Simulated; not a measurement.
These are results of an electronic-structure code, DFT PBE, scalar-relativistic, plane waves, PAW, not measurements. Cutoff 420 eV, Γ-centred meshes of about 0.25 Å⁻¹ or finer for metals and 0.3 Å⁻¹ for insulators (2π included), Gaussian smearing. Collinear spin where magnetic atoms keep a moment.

Temperature and zero-point effects are left out.

Compare these two cells of MnRuN2, each relaxed at this level.

A. (ferromagnetic moments up to 0.5 μB) Space group P-6m2 (No. 187), hexagonal, a = 2.639 Å, c = 6.369 Å. Around Mn lie 6 N at 1.93 Å; Ru is surrounded by 2 N at 2.00 Å and 6 Ru at 2.64 Å; N has 3 Mn at 1.93 Å and 1 Ru at 2.00 Å.

B. (ferromagnetic moments up to 0.6 μB) Space group P-4m2 (No. 115), tetragonal, a = 3.009 Å, c = 4.679 Å. Around Mn lie 4 N at 1.82 Å; Ru is surrounded by 4 N at 2.00 Å; N is surrounded by 2 Mn at 1.82 Å and 2 Ru at 2.00 Å.

Task: Which is lower in energy, and by how much?

Result: B is lower, by 202 meV/atom. A has space group P-6m2 (No. 187), 9.6 Å³/atom and no gap on its mesh; B has Mn and Ru ordered on zinc blende sites, space group P-4m2 (No. 115), 10.6 Å³/atom and no gap. Counting N atoms around Mn and Ru (those within 1.25 times the shortest such distance or 1.15 times the sum of covalent radii), A has Mn 6, Ru 2 and B has Mn 4, Ru 4. The lower one is the more open, so pressure narrows the difference. Both come from trial cells of a structure search.

The magnetic state reached may not be the lowest. Cells relaxed within their symmetry can be saddle points. Some types were kept out of the candidates beforehand, so the set may lack a known form.

Wall time of the runs, where recorded: PBE cell relaxation (2 runs, 4 atoms), 3.2 to 13 min each on one thread; PBE phonon run, 19 min on 3 threads. They ran on Intel Xeon at 2.7 GHz. Launch command of the longest: `dft run input.yaml --threads 3 --pin off --max-ram 7680MiB --backend cpu --events-out ev --progress --plain --runs-dir out`. Each time covers all that its run computed. The hosts were shared, so the times are rough. The program was a development build.
